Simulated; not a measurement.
The elements of this relaxed trial crystal are hidden behind letters.

```
lattice vectors (Å)
   2.8891    0.0000    0.0000
  -1.4446    2.5021    0.0000
   0.0000    0.0000    7.2938
fractional positions
X 0.0000 0.0000 0.5000
Z 0.3333 0.6667 0.1793
Z 0.6667 0.3333 0.8207
Q 0.6667 0.3333 0.3629
Q 0.3333 0.6667 0.6371
Q 0.0000 0.0000 0.0000
```

Method: DFT PBE, scalar-relativistic, plane waves, PAW. Settings of the last relaxation (6-atom cell): 420 eV, 12×12×4 k points, Gaussian smearing of 0.02 eV, no spin polarisation.

- Space group: P-3m1 (No. 164)
- Conventional cell: a = 2.889 Å, c = 7.294 Å
- Volume per atom: 8.79 Å³
- Density: 5.91 g/cm³
- Energy over the elements: −1.468 eV/atom
- Gap on the 12×12×4 mesh of the 6-atom cell: 1.97 eV

Energies are uncorrected and count from the elements' standard states at the same level.

Q: X is an s-block element of period 2, Z is a d-block element of period 4 and Q is a p-block element of period 2. Which elements are they?

A: X = Be, Z = Zn, Q = O, so the formula is BeZn2O3. Density times volume gives a mean mass of 5.91 × 8.79/1.6605 = 31.3 u per atom, and this set has 31.3 u. Among the elements that the hints allow, noble gases aside, only these give it. Be is surrounded by 6 O at 1.94 Å; Zn has 6 O at 2.12–2.14 Å; O on a site of symmetry 3m is surrounded by 3 Be at 1.94 Å and 3 Zn at 2.14 Å; 1 more site not described.

Kohn–Sham gaps at this level usually fall short of measured ones. A structure relaxed within its symmetry needn't be a true minimum. Another cell of BeZn2O3 relaxed alike, in I-4m2, lies 292 meV/atom lower, so this cell isn't the stable form at this level.

Wall time of the runs with 6 atoms in the input, where recorded: PBE single point, 5.6 s; PBE cell relaxation (4 runs), 15 s to 4.6 min each. They ran on one thread of Intel Xeon at 2.5 GHz (Skylake/Cascade Lake). Launch command: `dft run input.yaml --threads 1 --pin off --max-ram 2560MiB --backend cpu --events-out ev --progress --plain --runs-dir out`. Each time covers all that its run computed. The hosts were shared with other jobs. The program was a development build.
